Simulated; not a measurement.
# Is this structure of NiO stable?

Atoms and cell were relaxed at zero pressure (4.4 % in volume from the start). The relaxed cell:

```yaml
crystal:
  lattice:
    - [4.18309, 2.08255, 2.08255]
    - [2.08255, 4.18309, 2.08255]
    - [2.08255, 2.08255, 4.18309]
  atoms:
    - { symbol: Ni, position: [0.00000, 0.00000, 0.00000] }
    - { symbol: Ni, position: [0.50000, 0.50000, 0.50000] }
    - { symbol: O, position: [0.25000, 0.25000, 0.25000] }
    - { symbol: O, position: [0.75000, 0.75000, 0.75000] }
```

Space group R-3m (No. 166); conventional cell a = 2.971 Å, b = 2.971 Å, c = 7.230 Å, α = 90.00°, β = 90.00°, γ = 120.00°.

Computed with plane-wave PAW DFT: PBE, 420 eV cutoff, 7×7×7 Γ-centred mesh, fermi-dirac occupations of width 0.024 eV. Spin: collinear; no U, no spin-orbit coupling. Moments: Ni1 up, Ni2 down.

Where does it lie against the elements?

-0.625 eV an atom at 0 K against the elements' lowest computed crystals and the free molecules of gases, with no empirical correction.

Does it lie on the convex hull?

Among the phases that we computed and relaxed alike, the lowest mixture with other formulas is 12 % Ni + 88 % Ni3O4 (shares of atoms). The cell lies 17 meV an atom above it, too near to call.

The start was: a known structure type with other elements put in, at an estimated volume. An invented cell need not be a known compound.

Caveats: differences under 20 meV an atom lie within the error of meshes and cutoff; the k mesh is coarse if the cell is a metal; the relaxation keeps the start's symmetry, so a distorted cell may lie lower.

The run behind this (4 atoms in its input) took 41 s (wall time) on 2 threads of Arm Neoverse V1. The command was `dft run input.yaml --threads 2 --pin off --max-ram 4096MiB --backend cpu --events-out ev --progress --plain --runs-dir out`. The host was shared with other jobs. The program was a development build.
